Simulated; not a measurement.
# Pressure against volume in Hf₄Si

The cell was found from a proposed guess, not taken from experiment.

Level of theory: DFT PBE, scalar-relativistic, plane waves, PAW. Cutoff 420 eV, Γ-centred 6×6×6 mesh (10-atom cell), Gaussian smearing of 0.10 eV, no spin polarisation.

```
CELL_PARAMETERS angstrom
6.25103 0.00000 0.00000
0.00000 6.25103 0.00000
0.00000 0.00000 5.52189
ATOMIC_POSITIONS crystal
Hf 0.66199 0.16199 0.74760
Hf 0.83801 0.66199 0.74760
Hf 0.33801 0.16199 0.25240
Hf 0.66199 0.83801 0.25240
Hf 0.16199 0.33801 0.74760
Hf 0.83801 0.33801 0.25240
Hf 0.16199 0.66199 0.25240
Hf 0.33801 0.83801 0.74760
Si 0.50000 0.50000 0.00000
Si 0.00000 0.00000 0.00000
```

The cell was set to several volumes, with shape and atoms relaxed at each where symmetry leaves them free. Pressure is positive in compression, and energies count from the lowest row. No row has a gap on its mesh.

```
row  V (Å³/atom)  P (GPa)  ΔE (meV/atom)
  1       18.988    17.79          130.0
  2       19.635        ?              ?
  3       20.282     7.63           29.3
  4       20.930     3.55            7.0
  5       21.577     0.04            0.0
  6       22.224    -2.90            6.1
  7       22.872    -5.16           22.3
  8       23.735    -7.84           57.3
```

Problem. Find B = −V·ΔP/ΔV from rows 4 and 6 and from rows 1 and 3, and from the two its slope B′ and its value B0 at zero pressure.

Solution. Rows 4 and 6 give −(20.930 + 22.224)/2 × (-2.90 − (3.55))/(22.224 − 20.930) = 107.6 GPa at a mean pressure of 0.32 GPa. Rows 1 and 3 give −(18.988 + 20.282)/2 × (7.63 − (17.79))/(20.282 − 18.988) = 154.2 GPa at a mean pressure of 12.71 GPa. So B′ = (154.2 − 107.6)/(12.71 − (0.32)) = 3.76 and B0 = 107.6 − 3.76 × (0.32) = 106.4 GPa. A third-order Birch–Murnaghan fit to all the energies gives B0 = 103.4 GPa and B′ = 4.7.

Problem. Estimate the pressure and energy of row 2.

Solution. From row 5, V0 = 21.577 × (1 + (0.04)/106.4) = 21.585 Å³/atom. Murnaghan's form P = (B0/B′)·[(V0/V)^B′ − 1] gives (106.4/3.76) × [(21.585/19.635)^3.76 − 1] = 12.10 GPa; the computed pressure is 12.35 GPa, so the estimate is off by -0.25 GPa. The work of compression from row 3, with the mean of the two pressures, gives ΔE = 29.3 + (12.10 + 7.63)/2 × (20.282 − 19.635)/160.2 × 1000 = 69.1 meV/atom (1 eV/Å³ = 160.2 GPa); the computed value is 69.4 meV/atom.

Spin–orbit coupling, which can matter for Hf, is left out. All volumes keep the k mesh of the relaxed cell. A later test with randomly moved atoms came back to the same energy, though modes that don't fit the test's cell weren't probed.

Wall time of the runs with 10 atoms in the input, where recorded: PBE cell relaxation (2 runs), 13 s to 1.7 min each; PBE fixed-volume relaxation (7 runs), 76 s to 2.4 min each. They ran on one thread of AMD EPYC 9R45 (Zen 5). Launch command: `dft run input.yaml --threads 1 --pin off --max-ram 2560MiB --backend cpu --events-out ev --progress --plain --runs-dir out`. The times give a sense of scale, and aren't a controlled comparison. The hosts were shared with other jobs. The program was a development build.
